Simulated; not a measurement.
CsCl, settings compared

Input:

```yaml
crystal:
  lattice:
    - [0.0, 3.386722, 3.386722]
    - [3.386722, 0.0, 3.386722]
    - [3.386722, 3.386722, 0.0]
  atoms:
    - { symbol: Cs, position: [0.0, 0.0, 0.0] }
    - { symbol: Cl, position: [0.5, 0.5, 0.5] }
  symmetry: { tolerance: 0.0003 }
kpoints:
  mp_grid: { grid: [5, 5, 5], shift: [0, 0, 0] }
magnetization:
  spin_polarized: false
scf:
  occupations: { method: fermi_dirac, width: 0.1467 }
hamiltonian:
  pseudopotentials: { kind: paw }
  xc: r2scan
basis:
  ecutwfc: 500
output:
  forces: true
  stress: true
  eigenvalues: true
relax:
  max_steps: 40
  cell: {}
```

Run with:

```bash
dft run input.yaml --threads 1 --pin off --max-ram 2560MiB --backend cpu --events-out ev --progress --plain --runs-dir out
```

Origin of the cell: a known structure type with other elements, at an estimated volume, so it need not be a known compound.

Output of this run (shortened):

```
SCF iter   1: F=—  HF=-6773.863627 eV  Δρ=3.49e-3  dr2=7.24e-3  dr2_τ=1.70e-3
SCF iter   2: F=—  HF=-6773.886436 eV  Δρ=1.46e-3  dr2=9.18e-4  dr2_τ=8.68e-5
SCF iter   3: F=—  HF=-6773.886489 eV  Δρ=4.50e-4  dr2=1.10e-4  dr2_τ=2.09e-5
SCF iter   4: F=—  HF=-6773.886489 eV  Δρ=1.34e-4  dr2=7.84e-6  dr2_τ=1.08e-6
SCF iter   5: F=—  HF=-6773.886485 eV  Δρ=2.52e-5  dr2=3.71e-7  dr2_τ=2.09e-8
SCF iter   6: F=-6773.886485 eV  HF=-6773.886485 eV  Δρ=2.90e-6  dr2=6.94e-9  dr2_τ=4.59e-10
relax step   1: F+E_penalty+E_count = -6773.886485 eV  Δ(F+E_penalty+E_count) = +0.000e0 eV  max|allowed force component| = 0.0 eV/Å  Δτ_max = 0.0000 Å  P = +1.888 GPa  Ω = 77.691 Å³  (6 SCF […]
relax step   2: F+E_penalty+E_count = -6773.922993 eV  Δ(F+E_penalty+E_count) = -3.651e-2 eV  max|allowed force component| = 0.0 eV/Å  Δτ_max = 0.0000 Å  P = +0.686 GPa  Ω = 82.378 Å³  energy […]
relax step   3: F+E_penalty+E_count = -6773.930069 eV  Δ(F+E_penalty+E_count) = -7.076e-3 eV  max|allowed force component| = 0.0 eV/Å  Δτ_max = 0.0000 Å  P = +0.116 GPa  Ω = 85.315 Å³  energy […]
relax step   4: F+E_penalty+E_count = -6773.930293 eV  Δ(F+E_penalty+E_count) = -2.245e-4 eV  max|allowed force component| = 0.0 eV/Å  Δτ_max = 0.0000 Å  P = +0.010 GPa  Ω = 85.938 Å³  energy […]
relax step   5: F+E_penalty+E_count = -6773.930532 eV  Δ(F+E_penalty+E_count) = -2.381e-4 eV  max|allowed force component| = 0.0 eV/Å  Δτ_max = 0.0000 Å  P = +0.009 GPa  Ω = 85.938 Å³  stress off target by 9.06e-3 GPa […]
SCF 5 converged in 5 iterations: F = -6773.930532 eV  dr2 = 1.92e-11
basis re-selected at this cell: Δ(F+E_penalty+E_count) = -2.381e-4 eV, ΔP = -0.001 GPa vs the last step (what re-selecting the basis moved, of the pressure what is left beyond the Pulay corre […]
SCF converged after 5 iterations
Free energy (F): -6773.930532 eV
Harris-Foulkes:  -6773.930532 eV  (|F-HF|=5.46e-11)
Internal energy: -6773.930532 eV  (E = F + TS)
E sigma→0 (E₀):  -6773.930532 eV
Fermi energy:    3.849578 eV
--- Per-component energies (eV) ---
  E_band       = -88.034676
  E_kinetic    = 304.006967
  E_local      = -533.772050  (includes V_loc(G=0)·N_el)
  E_nonlocal   = 57.474920
  E_hartree    = 179.689287
  E_xc         = -267.726963
  E_vxc        = -274.138719  (∫ρ·V_xc dr)
  E_paw        = -5759.795243  (= ΣΔE_a)
  E_vpaw       = -15.036364  (= ΣTr[D̂ρ^β])
  E_aug_tail   = 0.000036  (compensation charges beyond the density's cutoff)
  E_vtau       = 14.051916  (kinetic-family band-sum trace: ∫τ·v_τ [+ j·A + Jᵃ·Aᵃ] dr)
  E_ewald      = -753.720958
  E_core_change = -0.086528  (= ΣΔE_core)
  E_smearing   = -0.000000  (= −TS)
  Σ components = -6773.930532   (vs F -6773.930532, Δ=0.00e0)
--- Forces (eV/Å), atoms counted from 1 ---
  atom   1  Cs    -0.000000     0.000000     0.000000
  atom   2  Cl     0.000000    -0.000000     0.000000
  max |Σ_I F_I| component: 0.0 eV/Å
--- Stress (GPa, compression-positive) ---
        0.009059      -0.000000      -0.000000
       -0.000000       0.009059      -0.000000
       -0.000000      -0.000000       0.009059
  P = ⅓ Tr σ = 0.0091 GPa (0.091 kbar)
--- Relaxed structure (4 steps of the walk, 4 accepted, 1 SCFs on fresh bases) ---
  F+E_penalty+E_count = -6773.930532 eV   max|allowed force component| = 0.0 eV/Å   (the final SCF, on the basis selected at the relaxed cell)
  cell:  # Å, volume = 85.9383 Å³
    - [0.0, 3.502561, 3.502561]
    - [3.502561, 0.0, 3.502561]
    - [3.502561, 3.502561, 0.0]
  atoms:
    - { symbol: Cs, position: [0.0, 0.0, 0.0] }
    - { symbol: Cl, position: [0.500000, 0.500000, 0.500000] }
```

The same input was run again with these changes:

1. `scf.eigensolver.kind` default → davidson; `basis.precision` default → f64; `scf.n_extra_bands` default → 16
2. `basis.ecutwfc` 500 → "700 eV"; `scf.algorithm` default → direct_min
3. `hamiltonian.pseudopotentials` { kind: paw } → { kind: nc }
4. `scf.n_extra_bands` default → 2; `scf.occupations.width` 0.1467 → 0.01; `kpoints.mp_grid.grid` [5, 5, 5] → [2, 2, 2]

```csv
run,end,SCF iterations,volume (Å³/atom),max force component (eV/Å),moment (μB),ΔE(σ→0) (meV/atom)
base,converged,25,42.97,0.000,–,0
1,converged,26,42.97,0.000,–,0.00
2,converged,21,42.97,0.000,–,-0.40
3,converged,43,42.97,0.000,–,–
4,converged,25,43.21,0.000,–,8.38
```

Energies are compared only where functional, datasets, charge and starting cell are the same.

Not properties of the system: run 4 (too coarse or loose: `scf.n_extra_bands` = 2, `kpoints.mp_grid.grid` = [2, 2, 2]).

Caveats of the base run: the relaxation held the start's symmetry, so the end may be a saddle point.

Run 3: the cutoff lies below the datasets' advice.

Time of the base run: 24 s on 1 thread of Arm Neoverse N1, with other jobs on the host, peak memory 0.58 GiB, from the program's own first density.
